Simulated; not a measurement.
# Two self-consistent states of CoF2, rutile type

Aim: solve CoF2, rutile type (a borrowed structure type, volume estimated) from each of its saved states, at one geometry and mesh, and see which is lowest and how they differ.

Method: DFT, PBE, with U_eff = 6.09 eV on Co d, plane waves, PAW.

## (1) The structure

The structure is tetragonal, space group P4_2/mnm (No. 136). The conventional cell has a = 4.773 Å, b = 4.773 Å, c = 3.138 Å, α = 90.00°, β = 90.00°, γ = 90.00°. Around Co (site symmetry mmm) lie 6 F at 2.05 Å. F (site symmetry m2m) has 3 Co at 2.05 Å as nearest neighbours.

Structure file:

```xyz
6
Lattice="4.7733 0.0000 0.0000 0.0000 4.7733 0.0000 0.0000 0.0000 3.1377" Properties=species:S:1:pos:R:3 pbc="T T T"
Co    0.0000    0.0000    0.0000
Co    2.3866    2.3866    1.5689
F     1.4511    1.4511    0.0000
F     3.3222    3.3222    0.0000
F     3.8377    0.9356    1.5689
F     0.9356    3.8377    1.5689
```

The states: A, Co1 up, Co2 down (collinear spin); B, Co1 up, Co2 up (collinear spin). Each run reads its own saved solution as saved_state.

## (2) State A: the run

input.yaml reads:

```yaml
crystal:
  lattice:
    - [4.77327556, 0.0, 0.0]
    - [0.0, 4.77327556, 0.0]
    - [0.0, 0.0, 3.13772069]
  atoms:
    - { symbol: Co, position: [0.0, 0.0, 0.0], spin: 3.0 }
    - { symbol: Co, position: [0.5, 0.5, 0.5], spin: -3.0 }
    - { symbol: F, position: [0.304, 0.304, 0.0] }
    - { symbol: F, position: [0.696, 0.696, 0.0] }
    - { symbol: F, position: [0.804, 0.196, 0.5] }
    - { symbol: F, position: [0.196, 0.804, 0.5] }
kpoints:
  mp_grid: { grid: [5, 5, 8], shift: [0, 0, 0] }
  band_path:
    path:
      - [0.0, 0.0, 0.0]
      - [0.0, 0.5, 0.0]
      - [0.5, 0.5, 0.0]
      - [0.0, 0.0, 0.0]
      - [0.0, 0.0, 0.5]
      - [0.0, 0.5, 0.5]
      - [0.5, 0.5, 0.5]
      - [0.0, 0.0, 0.5]
      - [0.0, 0.5, 0.0]
      - [0.0, 0.5, 0.5]
      - [0.5, 0.5, 0.0]
    npoints: 6
magnetization:
  spin_polarized: true
scf:
  occupations: { method: fermi_dirac }
  lower_state_search: "off"
  max_iter: 200
hamiltonian:
  pseudopotentials: { kind: paw }
  xc: pbe
  hubbard:
    projectors: all-electron-ortho-atomic
    sites: [{ species: Co, l: d, u_eff: 6.09 }]
basis:
  ecutwfc: 420
  fft_grid_basis: typed
output:
  forces: true
  stress: true
  eigenvalues: true
  bader: true
  populations: true
  elf: true
  write_potential: true
  volumetric_format: npy
  dos:
    e_range: [-12, 8]
    de: 0.05
    projected: { site_lists: { Co: [Co], F: [F] } }
checkpoint:
  read: saved_state
```

## (4) State B: the run

input.yaml, as its differences from that of step 2:

```diff
@@ -7,3 +7,3 @@
     - { symbol: Co, position: [0.0, 0.0, 0.0], spin: 3.0 }
-    - { symbol: Co, position: [0.5, 0.5, 0.5], spin: -3.0 }
+    - { symbol: Co, position: [0.5, 0.5, 0.5], spin: 3.0 }
     - { symbol: F, position: [0.304, 0.304, 0.0] }
@@ -14,16 +14,2 @@
   mp_grid: { grid: [5, 5, 8], shift: [0, 0, 0] }
-  band_path:
-    path:
-      - [0.0, 0.0, 0.0]
-      - [0.0, 0.5, 0.0]
-      - [0.5, 0.5, 0.0]
-      - [0.0, 0.0, 0.0]
-      - [0.0, 0.0, 0.5]
-      - [0.0, 0.5, 0.5]
-      - [0.5, 0.5, 0.5]
-      - [0.0, 0.0, 0.5]
-      - [0.0, 0.5, 0.0]
-      - [0.0, 0.5, 0.5]
-      - [0.5, 0.5, 0.0]
-    npoints: 6
 magnetization:
```

(Steps that only read results are left out.)

Before running it: what results should come out? Wanted: for each run, free energy; largest site moment; size of the net moment; gap; pressure; largest force.

As calculated:

```
state  free energy (meV/atom)  largest site moment (μB)  size of the net moment (μB/cell)  gap (eV)  pressure (GPa)  largest force (eV/Å)  SCF cycles
    A                     0.0                      2.65                              0.00      4.71             5.1                  0.08          10
    B                     4.2                      2.66                              6.00      4.38             5.3                  0.07          10
```

**Reading.** State A wins by 4.2 meV per atom over B. Gaps that take in a band path and gaps read on the mesh alone aren't sampled alike. Every run converged, so convergence alone does not show that a state is the lowest.

Limits of this run: gaps of Fe, Co and Ni magnets can come out low on these datasets.

Time and hardware: of two timed runs behind this (inputs of 6 atoms), the shorter took 67 s of wall time and the longer 81 s, on one thread (processor not recorded). The program was a development build.
